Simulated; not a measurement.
The cell is a 15-atom cell of La2Y4O9 built on the B-type structure (relaxed group C2/m); cell and atoms were relaxed with r2SCAN. The symmetry is C2/m (No. 12, monoclinic); conventional cell a = 14.336 Å, b = 3.564 Å, c = 8.880 Å, β = 101.0°, 14.85 Å³ an atom. Y has 7 O at 2.23–2.66 Å; Y has 6 O at 2.18–2.56 Å; La has 7 O at 2.36–2.76 Å; O has 3 Y at 2.23–2.49 Å and 2 La at 2.52 Å; O has 1 Y at 2.18 Å and 3 La at 2.36–2.38 Å; O has 3 Y at 2.23–2.66 Å and 1 La at 2.42 Å; O has 4 Y at 2.23–2.48 Å; O has 4 Y at 2.56 Å and 2 La at 2.76 Å.

```
Y La O
1.0
     7.16800   -1.78182   -0.05366
     7.16800    1.78182   -0.05366
    -1.62611    0.00000    8.72997
Y La O
4 2 9
Direct
  0.63320 0.63320 0.49059
  0.36680 0.36680 0.50941
  0.03204 0.03204 0.80972
  0.96796 0.96796 0.19028
  0.68866 0.68866 0.14172
  0.31134 0.31134 0.85828
  0.12245 0.12245 0.29176
  0.82903 0.82903 0.03853
  0.79559 0.79559 0.38755
  0.46841 0.46841 0.34154
  0.53159 0.53159 0.65846
  0.50000 0.50000 0.00000
  0.17097 0.17097 0.96147
  0.20441 0.20441 0.61245
  0.87755 0.87755 0.70824
```

3 runs of the program on this cell differ in the functional (and in the settings that go with it). Levels are in eV from each run's valence top; v1 is the last filled band, c1 the first empty one.

Run A, mean stress -1.1 GPa (compression positive):
```tsv
point	v2	v1	c1	c2
Γ	-0.10	0.00	5.62	5.76
C	-0.33	-0.18	6.38	6.53
Y₂	-0.38	-0.29	5.27	6.15
```

Run B, mean stress -1.0 GPa (compression positive):
```tsv
point	v2	v1	c1	c2
Γ	-0.10	0.00	6.36	6.52
C	-0.33	-0.19	7.13	7.29
Y₂	-0.38	-0.29	6.03	6.90
```

Run C, mean stress +1.9 GPa (compression positive):
```tsv
point	v2	v1	c1	c2
Γ	-0.10	0.00	4.13	4.23
C	-0.31	-0.14	4.81	4.85
Y₂	-0.37	-0.27	3.79	4.62
```

**Question.** Match the runs to PBE, HSE06, PBE0.

**Answer.** A is HSE06, B is PBE0, C is PBE. In order of the gap: PBE 3.79, HSE06 5.27, PBE0 6.03 eV.

The calculation is spin-unpolarised, and the structure need not be a phase that has been made.

Spin-orbit coupling is left out.

The stress of a hybrid is loosely converged in these runs.

The meshes of the hybrids are coarse, so their gaps aren't converged to the digits shown.

Wall times with 15 atoms in the input: PBE band structure, 26 s; r2SCAN relaxation, 85 s; HSE06 single point, 3.8 min; PBE0 single point, 4.5 min; PBE relaxation, 5.4 min. They ran on one NVIDIA H100 GPU, with 2 threads of AMD EPYC 7R13 (Zen 3). This isn't a like-for-like benchmark. The hosts were shared with other jobs. The program was a development build.
